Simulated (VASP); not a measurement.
## RbPbCl$_{3}$ (strained cubic perovskite): one PBE single-point calculation in two programs

```xyz
5
Lattice="5.6014 0.0000 0.0000 0.0000 5.6014 0.0000 0.0000 0.0000 5.6014" Properties=species:S:1:pos:R:3 pbc="T T T"
Rb    0.0000    0.0000    0.0000
Pb    2.8007    2.8007    2.8007
Cl    2.8007    2.8007    0.0000
Cl    2.8007    0.0000    2.8007
Cl    0.0000    2.8007    2.8007
```

Datasets and cutoffs are each program's own. VASP's cell holds 44 valence electrons and the unnamed code's 44. The unnamed code's stress includes a Pulay correction; VASP's doesn't.

Cutoffs: 520 eV in VASP, 420 eV in the unnamed code. k meshes: 4×4×4 and 4×4×4.

```csv
,VASP,unnamed code
gap between bands v and c,1.96 eV,1.95 eV
least direct gap,1.96 eV,1.95 eV
pressure,1.5 GPa,1.5 GPa
```

Band v is the last that the valence electrons fill when counted band by band, and c is the next. Levels in eV from the top of v, the unnamed code:

```json
{"point": "Γ", "v−1": "-2.61", "v": "-2.61", "c": "2.82", "c+1": "4.74"}
{"point": "X", "v−1": "-2.66", "v": "-1.71", "c": "3.01", "c+1": "4.33"}
{"point": "M", "v−1": "-2.24", "v": "-0.82", "c": "2.51", "c+1": "2.51"}
{"point": "R", "v−1": "-2.23", "v": "0.00", "c": "1.95", "c+1": "1.95"}
```

VASP:

| point | v−1 | v | c | c+1 |
| --- | --- | --- | --- | --- |
| Γ | -2.60 | -2.60 | 2.82 | 4.75 |
| X | -2.65 | -1.70 | 3.02 | 4.34 |
| M | -2.24 | -0.82 | 2.52 | 2.52 |
| R | -2.23 | 0.00 | 1.96 | 1.96 |

The PBE single point behind this (5 atoms in its input) took 62 s (wall time) on one MPI rank of Intel Xeon Platinum 8488C. The command was `mpirun -np 1 vasp_std`. The host was shared, so the time is rough.
